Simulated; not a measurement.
## Sn started on an In site and Sn started on an In site, 5.88 Å apart on the ideal sites in zincblende InP, 64 atoms, charge 0

Level of theory: DFT, PBEsol, PAW, plane waves.

Command:

```sh
dft run in.yaml --threads 8 --pin off --max-ram 118750MiB --runs-dir r --events-out ev --progress --plain --backend cuda --devices 0,
```

The input less its lattice and atoms (starting moments on atoms near the defect: 2 μB in all):

```yaml
crystal:
  symmetry: { detect: false }
kpoints:
  mp_grid: { grid: [1, 1, 1], shift: [0.25, 0.25, 0.25] }
hamiltonian:
  xc: pbesol
magnetization:
  spin_polarized: true
scf:
  occupations: { method: fermi_dirac, width: 0.01 }
relax:
  f_tol: 0.03
  max_steps: 80
  escape_saddle: false
  adjacent_minimum: "off"
output:
  forces: true
  eigenvalues: true
  populations: true
```

Start:

```
In Sn P
1.0
    11.75602    0.00000    0.00000
     0.00000   11.75602    0.00000
     0.00000    0.00000   11.75602
In Sn P
30 2 32
Direct
  0.00056 0.00229 0.00528
  0.00041 0.99939 0.49872
  0.99894 0.49963 0.99977
  0.49863 0.99593 0.00082
  0.49805 0.00016 0.50111
  0.50134 0.50262 0.99823
  0.24951 0.24895 0.00108
  0.25004 0.25267 0.49953
  0.25095 0.75201 0.00243
  0.24931 0.74811 0.50022
  0.74908 0.24868 0.00109
  0.74944 0.25105 0.49698
  0.74948 0.74954 0.99922
  0.75123 0.75331 0.49902
  0.25154 0.00115 0.25172
  0.24940 0.00114 0.74671
  0.25033 0.49828 0.24995
  0.25207 0.49868 0.75117
  0.75134 0.00342 0.25343
  0.74531 0.99933 0.74869
  0.75015 0.49997 0.24934
  0.75184 0.49789 0.75018
  0.00096 0.24828 0.24870
  0.00040 0.24852 0.74836
  0.00068 0.75031 0.25131
  0.99943 0.75071 0.74890
  0.50118 0.24794 0.24903
  0.50184 0.25082 0.74744
  0.49668 0.74746 0.25161
  0.49999 0.75136 0.74925
  0.99870 0.50293 0.49981
  0.49576 0.49954 0.49715
  0.12726 0.12702 0.12517
  0.12624 0.12596 0.62594
  0.12402 0.62096 0.12595
  0.12698 0.62697 0.62421
  0.62328 0.12445 0.12688
  0.62479 0.12356 0.62516
  0.62500 0.62493 0.12658
  0.62497 0.62264 0.62391
  0.37256 0.37461 0.12146
  0.37282 0.37472 0.62304
  0.37347 0.87597 0.12405
  0.37476 0.87873 0.62711
  0.87613 0.37720 0.12342
  0.87582 0.37380 0.62806
  0.87500 0.87601 0.12559
  0.87626 0.87220 0.62603
  0.37723 0.12336 0.37628
  0.37333 0.12648 0.87190
  0.37776 0.62586 0.37478
  0.37533 0.62753 0.87623
  0.87577 0.12456 0.37432
  0.87446 0.12710 0.87357
  0.87825 0.62642 0.37486
  0.87594 0.62479 0.87470
  0.12107 0.37455 0.37522
  0.12668 0.37493 0.87480
  0.12208 0.87390 0.37226
  0.12416 0.87488 0.87410
  0.62678 0.37676 0.37588
  0.62525 0.37706 0.87532
  0.62281 0.87653 0.37536
  0.62547 0.87528 0.87618
```

Steps:

```json
{"step": "start", "energy less the first (eV)": "0.000", "largest force component (eV/Å)": "0.709"}
{"step": "1", "energy less the first (eV)": "-0.381", "largest force component (eV/Å)": "0.240"}
{"step": "2", "energy less the first (eV)": "-0.443", "largest force component (eV/Å)": "0.039"}
{"step": "3", "energy less the first (eV)": "-0.445", "largest force component (eV/Å)": "0.015"}
```

A structure on the way, about -0.38 eV from the start:

```
In Sn P
1.0
    11.75602    0.00000    0.00000
     0.00000   11.75602    0.00000
     0.00000    0.00000   11.75602
In Sn P
30 2 32
Direct
  0.99923 0.99886 0.00003
  0.99951 0.99948 0.49933
  0.99918 0.49980 0.99950
  0.49897 0.99905 0.99853
  0.49878 0.00024 0.49902
  0.49958 0.50000 0.99956
  0.25144 0.25021 0.00048
  0.25139 0.24883 0.50307
  0.24881 0.75153 0.99892
  0.24578 0.75223 0.49965
  0.75076 0.24873 0.99891
  0.75232 0.24809 0.49962
  0.75030 0.75073 0.99905
  0.74694 0.75334 0.49931
  0.25085 0.00214 0.24979
  0.25022 0.99949 0.75170
  0.25117 0.50165 0.24552
  0.24707 0.49740 0.75503
  0.75050 0.00071 0.24911
  0.74982 0.00154 0.75127
  0.75205 0.49937 0.24587
  0.74734 0.49869 0.75240
  0.00053 0.25047 0.24878
  0.00123 0.24675 0.75254
  0.00256 0.75321 0.24780
  0.99592 0.75269 0.75136
  0.50105 0.24909 0.24708
  0.50173 0.24560 0.75411
  0.50135 0.75230 0.24716
  0.49701 0.75021 0.75015
  0.99833 0.49957 0.49861
  0.49917 0.49838 0.49774
  0.12535 0.12555 0.12467
  0.12486 0.12303 0.62465
  0.12521 0.62762 0.12306
  0.12401 0.62491 0.62771
  0.62583 0.12426 0.12266
  0.62637 0.12554 0.62362
  0.62600 0.62583 0.12434
  0.62361 0.62541 0.62469
  0.37802 0.37462 0.12621
  0.37671 0.37482 0.63074
  0.37406 0.87563 0.12508
  0.37309 0.87406 0.62345
  0.87604 0.37292 0.12425
  0.87552 0.37481 0.62816
  0.87373 0.87479 0.12508
  0.87229 0.87752 0.62508
  0.37512 0.12821 0.37493
  0.37542 0.12351 0.87799
  0.37428 0.62990 0.37439
  0.37359 0.62491 0.87474
  0.87655 0.12551 0.37406
  0.87544 0.12288 0.87639
  0.87374 0.62929 0.37366
  0.87374 0.62498 0.87458
  0.13026 0.37580 0.37515
  0.12272 0.37312 0.87775
  0.12691 0.87792 0.37419
  0.12405 0.87546 0.87476
  0.62943 0.37405 0.37360
  0.62378 0.37343 0.87674
  0.62459 0.87674 0.37336
  0.62501 0.87439 0.87378
```

End:

```
In Sn P
1.0
    11.75602    0.00000    0.00000
     0.00000   11.75602    0.00000
     0.00000    0.00000   11.75602
In Sn P
30 2 32
Cartesian
  11.7519 11.7548 11.7545
  11.7472 11.7515 5.8696
  11.7454 5.8741 11.7484
  5.8715 11.7484 11.7479
  5.8683 11.7545 5.8706
  5.8714 5.8778 11.7510
  2.9466 2.9386 0.0121
  2.9573 2.9235 5.8965
  2.9328 8.8266 11.7533
  2.9103 8.8368 5.8677
  8.8233 2.9375 0.0102
  8.8360 2.9171 5.8872
  8.8123 8.8248 11.7504
  8.7889 8.8369 5.8667
  2.9482 0.0175 2.9385
  2.9349 11.7555 8.8218
  2.9569 5.8965 2.9149
  2.9123 5.8673 8.8396
  8.8240 0.0151 2.9350
  8.8110 11.7555 8.8204
  8.8367 5.8915 2.9128
  8.7900 5.8686 8.8306
  0.0075 2.9404 2.9364
  0.0213 2.9118 8.8401
  0.0223 8.8438 2.9130
  11.7180 8.8212 8.8171
  5.8884 2.9379 2.9320
  5.8984 2.9119 8.8423
  5.8963 8.8440 2.9112
  5.8439 8.8156 8.8121
  11.7359 5.8605 5.8565
  5.8520 5.8506 5.8467
  1.4714 1.4737 1.4716
  1.4707 1.4628 7.3438
  1.4690 7.3471 1.4594
  1.4557 7.3472 7.3471
  7.3472 1.4687 1.4656
  7.3492 1.4656 7.3445
  7.3502 7.3500 1.4630
  7.3306 7.3418 7.3382
  4.4222 4.4120 1.4772
  4.4123 4.4034 7.3980
  4.4013 10.2967 1.4676
  4.3946 10.2892 7.3423
  10.3004 4.4095 1.4754
  10.2920 4.4017 7.3888
  10.2805 10.2937 1.4667
  10.2716 10.2892 7.3412
  4.4215 1.4856 4.4090
  4.4025 1.4683 10.2938
  4.4102 7.3982 4.3993
  4.3941 7.3477 10.2875
  10.3013 1.4788 4.4063
  10.2801 1.4678 10.2919
  10.2912 7.3925 4.4005
  10.2706 7.3446 10.2847
  1.5175 4.4128 4.4085
  1.4686 4.4004 10.3074
  1.4713 10.3095 4.3992
  1.4595 10.2802 10.2760
  7.4024 4.4070 4.4027
  7.3483 4.4030 10.3051
  7.3474 10.3094 4.3984
  7.3384 10.2766 10.2730
```

Self-consistency was reached.

Time: 11 s of wall time on one NVIDIA GB300 with 8 processor threads, on a host shared with other runs; peak host memory 2.2 GiB.

**Question.** How much energy did the relaxation gain, and which atom moved most?

**Answer.** 0.45 eV in 3 steps, from a start with small random displacements; atom 57 (P) moved 0.09 Å, the median atom 0.04 Å (drift of the whole cell removed).

The moment started at 2 μB and ended at 0.0 μB; no other spin state is shown. The program warned that the state may not be the lowest. The one k point has no symmetry partners, which can distort the end along one axis.
